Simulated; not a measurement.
**Relaxing Ag₂As**

All numbers below come from an electronic-structure code, DFT PBE, scalar-relativistic, plane waves, PAW. Cutoff 420 eV, Γ-centred k mesh, Gaussian smearing, no spin polarisation in the final step.

A relaxed cell is given with its space group left out.

```
Ag As
1.0
     0.00000    5.68825    5.68825
     5.68825    0.00000    5.68825
     5.68825    5.68825    0.00000
Ag As
4 2
Direct
  0.62500 0.62500 0.62500
  0.12500 0.62500 0.62500
  0.62500 0.62500 0.12500
  0.62500 0.12500 0.62500
  0.50000 0.50000 0.50000
  0.75000 0.75000 0.75000
```

The zero of energy is the elements' standard structures at the same level; no fitted shifts are applied.

**Question.** What space group does it have?

**Answer.** Fd-3m (No. 227). Conventional cell: a = 11.377 Å. Ag has 2 As at 2.46 Å; around As lie 4 Ag at 2.46 Å.

**Question.** What is its formation energy per atom?

**Answer.** 0.65 eV/atom.

**Question.** Is it a metal?

**Answer.** Yes, bands cross the Fermi level on the 6×6×6 mesh.

The final run used a 6×6×6 mesh on its 6-atom cell and 0.10 eV smearing. For metals, differences of a few meV/atom aren't resolved. The cell came from a trial start, so Ag₂As may not exist in this structure.

Cost: 3 runs of about 4.7 core-minutes in all, on Intel Xeon Platinum 8259CL (Skylake/Cascade Lake) (shared hosts).